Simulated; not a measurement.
**Structure relaxation of HfSn3**

The calculation used DFT PBE, scalar-relativistic, plane waves, PAW. Cutoff 420 eV, Γ-centred k mesh, Gaussian smearing, no spin polarisation in the final step.

HfSn3 was placed on the BiF3 (D0_3) structure type (Fm-3m, No. 225), with Hf in place of Bi, Sn in place of F, at a guessed volume.

```
CELL_PARAMETERS angstrom
0.00000 3.80870 3.80870
3.80870 0.00000 3.80870
3.80870 3.80870 0.00000
ATOMIC_POSITIONS crystal
Hf 0.00000 0.00000 0.00000
Sn 0.50000 0.50000 0.50000
Sn 0.25000 0.25000 0.25000
Sn 0.75000 0.75000 0.75000
```

Cell and atoms relax at zero pressure; the relaxation can't lower the symmetry of the start. After a coarse first stage the cell is made exact in the group found at 0.06 Å.

Formation energies are uncorrected and refer to the elements' standard structures at the same level.

Task: Describe the relaxed structure.

Result: It keeps Fm-3m (No. 225). The result has the BiF3 (D0_3) structure. Conventional cell: a = 7.413 Å. Hf has 8 Sn at 3.21 Å and 6 Sn at 3.71 Å; Sn on Wyckoff site b (1 atom of the primitive cell) has 8 Sn at 3.21 Å and 6 Hf at 3.71 Å; Sn on Wyckoff site c (2 atoms of the primitive cell) is coordinated by 4 Hf at 3.21 Å, 4 Sn at 3.21 Å and 6 Sn at 3.71 Å.

```xyz
4
Lattice="0.0000 3.7063 3.7063 3.7063 0.0000 3.7063 3.7063 3.7063 0.0000" Properties=species:S:1:pos:R:3 pbc="T T T"
Hf    0.0000    0.0000    0.0000
Sn    3.7063    3.7063    3.7063
Sn    1.8531    1.8531    1.8531
Sn    5.5594    5.5594    5.5594
```

Task: What are its volume, energy, density and gap?

Result: The volume per atom is 25.46 Å³, the density is 8.72 g/cm³ and the energy over the elements is 0.22 eV/atom. The gap on the 12×12×12 mesh is 0 eV (a metal).

The final run used a 12×12×12 mesh on its 4-atom cell and 0.10 eV smearing. The k mesh leaves about 4 meV/atom of noise in metals. Spin–orbit coupling is left out. Symmetry constrained the relaxation, so the result can be a saddle point.

Cost: 5 timed runs behind this (inputs of 2 to 4 atoms) needed 4.6 s to 2.2 min of wall time each (median 16 s), on one thread of Arm Neoverse N1 (where recorded). Of these: PBE single point, 4.6 s; PBE cell relaxation (2 runs), 20 s to 2.2 min each. Launch command of the longest: `dft run input.yaml --threads 1 --pin off --max-ram 2560MiB --backend cpu --events-out ev --progress --plain --runs-dir out`. This isn't a like-for-like benchmark. Some hosts were shared with other jobs. The program was a development build.
